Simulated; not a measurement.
HfBr3 with different potentials

System: HfBr₃ (parent space group No. 194, strained and rattled), 8 atoms in the cell.

```
CELL_PARAMETERS angstrom
0.06937 -0.01502 3.26375
9.61688 -0.03035 0.20449
-4.83472 8.42244 -0.14059
ATOMIC_POSITIONS crystal
Hf 0.90198 0.15550 0.04950
Hf 0.40489 0.83107 0.39896
Br 0.40305 0.92386 0.94104
Br 0.40482 0.28476 0.93285
Br 0.39621 0.28261 0.29399
Br 0.87746 0.06042 0.50289
Br 0.91507 0.70266 0.50455
Br 0.91027 0.70992 0.15406
```

All runs use PBE; k-mesh 4×1×1 Γ-centred; Fermi–Dirac smearing of 0.15 eV; no spin polarisation; no spin–orbit coupling. The program's pressures include its basis correction.

| run | pressure (GPa) | Fx on Br6 (eV/Å) |
| --- | --- | --- |
| built-in PAW hard set, 700 eV | 6.96 | 1.867 |
| unnamed code hand-made PAW, 680 eV | 6.98 | 1.872 |
| built-in PAW soft set 1, 420 eV | 6.97 | 1.872 |

**Question.** What does the all-electron calculation give for these quantities?

**Answer.** All-electron LAPW, inner shells by Dirac's equation: pressure 6.98 GPa, Fx on Br6 1.872 eV/Å. All forces:

```
atom  Fx (eV/Å)  Fy (eV/Å)  Fz (eV/Å)
 Hf1      1.190      0.787     -0.222
 Hf2     -0.464     -1.423     -0.350
 Br3     -1.577     -0.948      0.494
 Br4      0.395     -0.354     -0.426
 Br5     -0.044      0.467      0.162
 Br6      1.872      1.143      0.168
 Br7     -1.358      0.896      0.333
 Br8     -0.014     -0.567     -0.160
```

The k-mesh is coarse, so these values belong to this mesh and can lie far from the converged ones.
